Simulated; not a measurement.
These are results of DFT PBE, scalar-relativistic, plane waves, PAW, not measurements. All cells share a 420 eV cutoff and Γ-centred k meshes spaced at most about 0.3 Å⁻¹ (about 0.25 or finer for metals, 2π included). Spin is collinear in cells that carry moments; the others ran without spin or lost their moments.

Temperature and zero-point effects are left out.

Question: Which of these relaxed structures of Sc₃Ge is the lowest in energy?
A.
(no moments)
Space group P4/mmm (No. 123). a = 3.335 Å, b = 3.335 Å, c = 7.879 Å, α = 90.00°, β = 90.00°, γ = 90.00°
```csv
atom,site,symmetry,x,y,z
Sc,1b,4/mmm,0.0000,0.0000,0.5000
Sc,2h,4mm,0.5000,0.5000,0.2147
Ge,1a,4/mmm,0.0000,0.0000,0.0000
```

B.
(parallel moments up to 0.5 μB)
Space group Pm-3m (No. 221). a = 4.364 Å, b = 4.364 Å, c = 4.364 Å, α = 90.00°, β = 90.00°, γ = 90.00°
| atom | site | symmetry | x | y | z |
| --- | --- | --- | --- | --- | --- |
| Sc | 3d | 4/mm.m | 0.0000 | 0.0000 | 0.5000 |
| Ge | 1b | m-3m | 0.5000 | 0.5000 | 0.5000 |

C.
(parallel moments up to 0.4 μB)
Space group Fm-3m (No. 225). a = 6.904 Å, b = 6.904 Å, c = 6.904 Å, α = 90.00°, β = 90.00°, γ = 90.00°
| atom | site | symmetry | x | y | z |
| --- | --- | --- | --- | --- | --- |
| Sc | 4a | m-3m | 0.0000 | 0.0000 | 0.0000 |
| Sc | 8c | -43m | 0.2500 | 0.7500 | 0.7500 |
| Ge | 4b | m-3m | 0.5000 | 0.0000 | 0.0000 |

D.
(no moments)
Space group P-6m2 (No. 187). a = 3.266 Å, b = 3.266 Å, c = 9.708 Å, α = 90.00°, β = 90.00°, γ = 120.00°
```csv
atom,site,symmetry,x,y,z
Sc,1a,-6m2,0.0000,0.0000,0.0000
Sc,2i,3m.,0.6667,0.3333,0.7270
Ge,1b,-6m2,0.0000,0.0000,0.5000
```

Answer: B. The next of these, A, lies 82 meV/atom higher. Forms: B Cu3Au (L1_2) type, Pm-3m; A P4/mmm; D P-6m2; C BiF3 (D0_3) type, Fm-3m. Counting Sc atoms around Ge (those within 1.25 times the shortest such distance or 1.15 times the sum of covalent radii; a plus sign parts nearer from farther groups): B has Ge 12; A has Ge 8; D has Ge 6; C has Ge 8+6. All come from invented guesses. Shaken at random and relaxed again, A falls into a cell with space group Pmma (No. 51), 39 meV/atom lower, so it is a saddle point or a shallow minimum.

The k mesh leaves some 4 meV/atom of noise in the energy of each metallic cell. The magnetic state reached may not be the lowest. Cells without such a test can be saddle points. Some types were kept out of the candidates beforehand, so the set may lack a known form.
